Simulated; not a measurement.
# How far is this HfSi₃O₈ from the hull?

These are results of DFT PBE, scalar-relativistic, plane waves, PAW, not measurements. Settings: cutoff 420 eV, Γ-centred meshes spaced at most about 0.3 Å⁻¹ (2π included), Gaussian smearing. No spin polarisation.

The zero of energy is the elements' standard structures at the same level (O₂ as a molecule); no fitted shifts are applied.

Temperature and zero-point effects are left out. Spin–orbit coupling, which can matter for Hf, is left out.

The competitors are the elements and 10 reference phases of this chemical system (from databases or known types, among them Hf2Si, Hf3Si2, Hf5Si3, HfO2, HfSi, HfSi2, HfSiO4, Si3O), relaxed at the same level; some compounds that the Crystallography Open Database lists (SiO3) aren't among them, so the margin is a lower bound.

The candidate was reached from: Hf/Si ordered on a cell of SiO2.

```cif
data_structure
_symmetry_space_group_name_H-M 'P-4'
_symmetry_Int_Tables_number 81
_cell_length_a 5.3228
_cell_length_b 5.3228
_cell_length_c 7.9365
_cell_angle_alpha 90.000
_cell_angle_beta 90.000
_cell_angle_gamma 90.000
_cell_volume 224.86
loop_
_atom_site_label
_atom_site_type_symbol
_atom_site_symmetry_multiplicity
_atom_site_Wyckoff_symbol
_atom_site_fract_x
_atom_site_fract_y
_atom_site_fract_z
_atom_site_occupancy
Hf1 Hf 1 d 0.50000 0.50000 0.50000 1
Si1 Si 1 a 0.00000 0.00000 0.00000 1
Si2 Si 2 g 0.50000 0.00000 0.77814 1
O1 O 4 h 0.42269 0.76876 0.65548 1
O2 O 4 h 0.93040 0.25162 0.10908 1
```

**Question.** Into what would it decompose?

**Answer.** Its formation energy is -2.872 eV/atom. The lowest competing mixture at this composition is this:

```
 phase         space group  source  share of atoms  ΔE_f (eV/atom)
  SiO2     I-42d (No. 122)     COD          0.5000          -2.786
HfSiO4  I4_1/amd (No. 141)     COD          0.5000          -3.138
```

The mixture lies at -2.962 eV/atom, and the candidate lies at least 90 meV/atom above it (91 meV/atom from unrounded values). The candidate matches no cell in the subsets of the Crystallography Open Database and the Materials Project at hand. Checks: imaginary modes at Γ (to 31i cm⁻¹). So it is a saddle point, neither stable nor metastable.
